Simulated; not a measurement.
**Polymorphs and borrowed structures of TlCuF2**

TlCuF2 was placed in 7 structures, borrowed from other compounds or built from prototypes, and relaxed with PBEsol and then r2SCAN+rVV10 in a plane-wave code, symmetry kept. Energies are static, from a final single point; gaps are the least over its mesh and special points. Simulated, non-magnetic, generated structures, which need not be known phases.

| start | ends in | volume (Å³/atom) | energy, r2SCAN+rVV10 (meV/atom) | gap, r2SCAN+rVV10 (eV) | shaken (PBEsol) |
| --- | --- | --- | --- | --- | --- |
| LiGaO2 type (No. 166) | R-3m | 14.82 | 84 | metal | not tested |
| ZnSiP2 type (No. 122) | I-42d | 17.20 | 65 | 1.14 | not tested |
| LiScO2 type (No. 141) | I4_1/amd | 16.89 | 0 | 1.53 | falls 46 meV |
| MgZrN2 type (No. 141) | I4_1/amd | 16.89 | 0 | 1.53 | falls 46 meV |
| GaCuS2 type (No. 122) | I-42d | 17.20 | 65 | 1.14 | falls 104 meV |
| AlCuO2 type (No. 166) | R-3m | 21.13 | 29 | 2.31 | not tested |
| InAgSe2 type (No. 160) | R3m | 17.02 | 120 | metal | not tested |

Energies count from the lowest cell; the last column tells what a randomly displaced small cell does when relaxed without symmetry, which tests only the distortions that fit it.

Of the symmetric cells the lowest is the one started from MgZrN2 type (No. 141), which ends in I4_1/amd (No. 141), 29 meV an atom below the next (AlCuO2 type (No. 166)). PBEsol's relaxations put the cell from AlCuO2 type (No. 166) lowest instead. With PBEsol alone and the shaken cells counted, the lowest of the cells computed is the shaken one from GaCuS2 type (No. 122) (Cc), about 29 meV an atom below the lowest symmetric cell, that from AlCuO2 type (No. 166). Other structures, not tried here, could lie lower.

The start from LiScO2 type (No. 141) relaxes into the same structure as MgZrN2 type (No. 141). The start from ZnSiP2 type (No. 122) relaxes into the same structure as GaCuS2 type (No. 122). The cells shaken are PBEsol's, whose volumes can differ from those tabled by ten per cent. The falls are PBEsol's, in meV an atom on the shaken cell's own mesh; a cell that falls isn't a minimum, and its place in the table may change once it distorts.

The cells in order of energy (the first three):
- MgZrN2 type (No. 141): I4_1/amd, 16.89 Å³ an atom. Around Tl lie 6 F at 2.74–2.82 Å; around Cu lie 2 F at 1.84 Å; around F lie 1 Cu at 1.84 Å and 3 Tl at 2.74–2.82 Å.
- AlCuO2 type (No. 166): R-3m, 21.13 Å³ an atom. Tl has 6 F at 2.71 Å; Cu has 2 F at 1.79 Å; F has 1 Cu at 1.79 Å and 3 Tl at 2.71 Å.
- GaCuS2 type (No. 122): I-42d, 17.20 Å³ an atom. Tl is surrounded by 4 F at 2.61 Å; Cu is surrounded by 4 F at 2.04 Å; F is surrounded by 2 Cu at 2.04 Å and 2 Tl at 2.61 Å.

The lowest symmetric cell:
```xyz
8
Lattice="-2.6917 2.6917 4.6625 2.6917 -2.6917 4.6625 2.6917 2.6917 -4.6625" Properties=species:S:1:pos:R:3 pbc="T T T"
Tl    0.0000    0.0000    4.6625
Tl    2.6917    0.0000    2.3313
Cu    0.0000    2.6917    2.3313
Cu    0.0000    0.0000    0.0000
F     0.0000    2.6917    0.4937
F     0.0000    0.0000    1.8375
F     0.0000    2.6917    4.1688
F     0.0000    0.0000    7.4875
```

No spin-orbit coupling is included; it can move band edges with weight on the heavy atoms by tenths of an eV.

Wall time of the runs with 4 to 8 atoms in the input: r2SCAN+rVV10 single point (7 runs), 21 to 92 s each; r2SCAN+rVV10 relaxation (7 runs), 67 s to 5.6 min each; PBEsol relaxation (10 runs), 49 s to 14 min each. They ran on 2 to 4 threads of various Arm Neoverse and Intel Xeon processors. Launch command of the longest: `dft run input.yaml --threads 4 --pin off --max-ram 4608MiB --backend cpu --events-out ev --progress --plain --runs-dir out`. The times give a sense of scale, and aren't a controlled comparison. The hosts were shared, and the program was a development build.
